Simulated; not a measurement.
Structure: a 15-atom cell of La4Sc2O9 built on the B-type structure (relaxed group Cm), at its r2SCAN minimum. The symmetry is Cm (No. 8, monoclinic); a = 13.906 Å, b = 3.768 Å, c = 9.297 Å, β = 108.9° in the conventional setting, 15.36 Å³ an atom. Sc has 4 O at 1.93–2.05 Å; La has 8 O at 2.30–2.89 Å; Sc has 6 O at 1.97–2.55 Å; La has 7 O at 2.41–2.54 Å; La has 7 O at 2.36–2.59 Å; La has 7 O at 2.33–2.91 Å; O has 4 La at 2.42–2.52 Å; O has 4 La at 2.33–2.41 Å (further sites aren't listed).

```
CELL_PARAMETERS angstrom
6.92691 -1.88419 -0.60212
6.92691 1.88419 -0.60212
-2.23973 0.00000 9.02306
ATOMIC_POSITIONS crystal
Sc 0.38713 0.38713 0.42650
La 0.66631 0.66631 0.51962
Sc 0.98681 0.98681 0.18569
La 0.31090 0.31090 0.88267
La 0.68857 0.68857 0.13895
La 0.01573 0.01573 0.77888
O 0.83289 0.83289 0.73352
O 0.16934 0.16934 0.97910
O 0.15675 0.15675 0.65579
O 0.49140 0.49140 0.62300
O 0.48161 0.48161 0.30626
O 0.50282 0.50282 0.00978
O 0.84085 0.84085 0.06591
O 0.82581 0.82581 0.39817
O 0.14310 0.14310 0.29616
```

4 runs of a PAW code on this cell differ in the functional (and in the settings that go with it). Levels are in eV from each run's valence top; v1 is the last filled band, c1 the first empty one.

Run A, mean stress +1.6 GPa (compression positive):
```
point     v4     v3     v2     v1    c1    c2
    Γ  -0.38  -0.30  -0.25  -0.10  3.61  4.05
    C  -0.52  -0.37  -0.14  -0.07  3.91  4.00
   Y₂  -0.51  -0.41  -0.32  -0.18  3.60  3.96
   M₂  -0.64  -0.45  -0.34  -0.23  3.67  4.07
    D  -0.37  -0.30  -0.16  -0.02  3.91  3.99
    A  -0.47  -0.37  -0.35  -0.10  3.67  4.16
```

Run B, mean stress -1.0 GPa (compression positive):
```
point     v4     v3     v2     v1    c1    c2
    Γ  -0.39  -0.36  -0.25  -0.13  5.89  6.42
    C  -0.59  -0.42  -0.15  -0.08  6.16  6.42
   Y₂  -0.58  -0.44  -0.34  -0.19  5.91  6.26
   M₂  -0.69  -0.51  -0.36  -0.25  6.02  6.42
    D  -0.43  -0.33  -0.17  -0.03  6.17  6.39
    A  -0.54  -0.38  -0.35  -0.13  6.01  6.57
```

Run C, mean stress 0.0 GPa (compression positive):
```
point     v4     v3     v2     v1    c1    c2
    Γ  -0.39  -0.33  -0.26  -0.11  4.06  4.51
    C  -0.54  -0.38  -0.14  -0.07  4.31  4.42
   Y₂  -0.53  -0.42  -0.33  -0.19  4.04  4.40
   M₂  -0.66  -0.47  -0.35  -0.24  4.11  4.52
    D  -0.38  -0.31  -0.16  -0.02  4.31  4.41
    A  -0.50  -0.38  -0.35  -0.11  4.11  4.63
```

Run D, mean stress -1.0 GPa (compression positive):
```
point     v4     v3     v2     v1    c1    c2
    Γ  -0.39  -0.36  -0.25  -0.13  5.14  5.67
    C  -0.58  -0.42  -0.15  -0.08  5.41  5.66
   Y₂  -0.58  -0.44  -0.34  -0.19  5.15  5.51
   M₂  -0.69  -0.51  -0.36  -0.25  5.27  5.66
    D  -0.43  -0.33  -0.17  -0.03  5.42  5.63
    A  -0.54  -0.38  -0.35  -0.13  5.26  5.81
```

Problem. Match the runs to PBE, r2SCAN, HSE06, PBE0.

Solution. A is PBE, B is PBE0, C is r2SCAN, D is HSE06. In order of the gap: PBE 3.60, r2SCAN 4.04, HSE06 5.14, PBE0 5.89 eV. The stress vanishes for r2SCAN, which relaxed the cell.

The calculation is spin-unpolarised, and the structure need not be a phase that has been made.

The runs are scalar-relativistic, without spin-orbit coupling.

The program warns that its thresholds are loose for a hybrid's stress.

The meshes of the hybrids are coarse, so their gaps aren't converged to the digits shown.

Wall-clock times with 15 atoms in the input: r2SCAN single point, 13 s; PBE band structure, 21 s; r2SCAN relaxation, 46 s; PBE relaxation, 1.8 min; PBE0 single point, 1.9 min; HSE06 single point, 2.1 min. They ran on one NVIDIA H100 GPU, with 2 threads of AMD EPYC 7R13 (Zen 3). Each time covers all that its run computed. The hosts were shared, and the program was a development build.
